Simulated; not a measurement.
**MnSi₃ (P4/mmm) at 2 levels of theory**

One geometry, relaxed with PBE; plane waves with PAW potentials, scalar-relativistic. No spin polarisation. Gaps are the least over mesh and band path; pressure is positive in compression.

```
CELL_PARAMETERS angstrom
2.74569 0.00000 0.00000
0.00000 2.74569 0.00000
0.00000 0.00000 7.46145
ATOMIC_POSITIONS crystal
Mn 0.50000 0.50000 0.50000
Si 0.00000 0.00000 0.68082
Si 0.00000 0.00000 0.31918
Si 0.00000 0.00000 0.00000
```

```json
{"level": "PBE", "cutoff (eV)": "420", "k mesh": "14×14×6", "gap (eV)": "0", "pressure (GPa)": "0.0"}
```

Question: What comes out on the same cell with PBEsol?

Answer:
```csv
level,cutoff (eV),k mesh,gap (eV),pressure (GPa)
PBEsol,420,14×14×6,0,-4.1
```

Spin polarisation was left out, and a magnetic state may lie lower.

The structure comes from a generated guess; another structure or a mixture of phases may lie lower.

Run times: 4 of the runs behind this (inputs of 4 atoms) took 46 s to 2 min of wall time each, on one thread of Intel Xeon Platinum 8259CL (Skylake/Cascade Lake). The hosts were shared, so the times are rough. The program was a development build.
